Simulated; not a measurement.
Structure search for Ta₃WN₂

These are results of DFT PBE, scalar-relativistic, plane waves, PAW, not measurements. All cells share a 420 eV cutoff and Γ-centred k meshes spaced at most about 0.3 Å⁻¹ (about 0.25 or finer for metals, 2π included). No spin polarisation.

The zero of energy is the elements' standard structures at the same level (N₂ as a molecule); no fitted shifts are applied.

These are static total energies at zero pressure. The comparison covers the computed candidates alone. Spin–orbit coupling, which can matter for Ta and W, is left out.

Invented guesses were relaxed alike, and ends that match in structure were merged. ΔE counts from the first row. Coordination counts N atoms around Ta and W (those within 1.25 times the shortest such distance or 1.15 times the sum of covalent radii, 1.27 where that leaves under three; a plus sign parts nearer from farther groups; the shortest distance is added where it exceeds 1.18 times the sum of covalent radii; a slash parts the counts of unlike sites). The ends were matched against large subsets of the Crystallography Open Database and the Materials Project, so a missing match doesn't prove that a structure is unreported.

| # | reached from | type and space group | atoms | Å³/atom | coordination | ΔE (meV/atom) | gap on mesh (eV) | in databases |
| --- | --- | --- | --- | --- | --- | --- | --- | --- |
| 1 | LuB2Os3 type (P6/mmm) | P6/mmm (No. 191) | 6 | 13.6 | Ta 4, W 6 from 3.4 Å | 0 | 0.00 | no match |
| 2 | Er2Mg3Ru type (P4/mmm) | P4/mmm (No. 123) | 6 | 13.0 | Ta 4/2+8 from 3.9 Å, W 8 | 358 | 0.00 | no match |
| 3 | Hf2Al3Au type (R-3m) | R-3m (No. 166) | 6 | 22.7 | Ta 2, W 2 | 1032 | 0.00 | no match |
| 4 | random cell | P6/mmm (No. 191) | 6 | 15.5 | Ta 2/12 from 3.6 Å, W 6 from 2.8 Å | 1619 | 0.00 | no match |

The lowest: Space group P6/mmm (No. 191), hexagonal, a = 5.817 Å, c = 2.794 Å. Around Ta lie 4 N at 2.18 Å, 6 Ta at 2.79–2.91 Å and 4 W at 3.23 Å; W has 2 W at 2.79 Å and 12 Ta at 3.23 Å; around N lie 6 Ta at 2.18 Å. Its energy over the elements is −0.24 eV/atom. Whether it is stable depends on the other phases of the system, which aren't compared here. An observed structure of this formula, if there is one, may be missing.

```cif
data_structure
_symmetry_space_group_name_H-M 'P6/mmm'
_symmetry_Int_Tables_number 191
_cell_length_a 5.8174
_cell_length_b 5.8174
_cell_length_c 2.7942
_cell_angle_alpha 90.000
_cell_angle_beta 90.000
_cell_angle_gamma 120.000
_cell_volume 81.89
loop_
_atom_site_label
_atom_site_type_symbol
_atom_site_symmetry_multiplicity
_atom_site_Wyckoff_symbol
_atom_site_fract_x
_atom_site_fract_y
_atom_site_fract_z
_atom_site_occupancy
Ta1 Ta 3 g 0.50000 0.00000 0.50000 1
W1 W 1 a 0.00000 0.00000 0.00000 1
N1 N 2 c 0.33333 0.66667 0.00000 1
```

The second: Space group P4/mmm (No. 123), tetragonal, a = 2.737 Å, c = 10.419 Å. Ta on a site of symmetry 4mm is surrounded by 4 N at 2.47 Å, 4 Ta at 2.74 Å, 1 W at 2.81 Å and 4 Ta at 3.09 Å; Ta on a site of symmetry 4/mmm is surrounded by 4 Ta at 2.74 Å and 8 Ta at 3.09 Å; around W lie 8 N at 2.31 Å, 4 W at 2.74 Å and 2 Ta at 2.81 Å; around N lie 4 W at 2.31 Å, 4 Ta at 2.47 Å, 1 N at 2.53 Å and 4 N at 2.74 Å. Counting N atoms around Ta and W, the first has Ta 4, W 6 from 3.4 Å and the second has Ta 4/2+8 from 3.9 Å, W 8. Cells relaxed within their symmetry can be saddle points.

```cif
data_structure
_symmetry_space_group_name_H-M 'P4/mmm'
_symmetry_Int_Tables_number 123
_cell_length_a 2.7374
_cell_length_b 2.7374
_cell_length_c 10.4193
_cell_angle_alpha 90.000
_cell_angle_beta 90.000
_cell_angle_gamma 90.000
_cell_volume 78.07
loop_
_atom_site_label
_atom_site_type_symbol
_atom_site_symmetry_multiplicity
_atom_site_Wyckoff_symbol
_atom_site_fract_x
_atom_site_fract_y
_atom_site_fract_z
_atom_site_occupancy
Ta1 Ta 2 g 0.00000 0.00000 0.73067 1
Ta2 Ta 1 d 0.50000 0.50000 0.50000 1
W1 W 1 a 0.00000 0.00000 0.00000 1
N1 N 2 h 0.50000 0.50000 0.87858 1
```

Some types were kept out of the candidates beforehand, so the set may lack a known form.
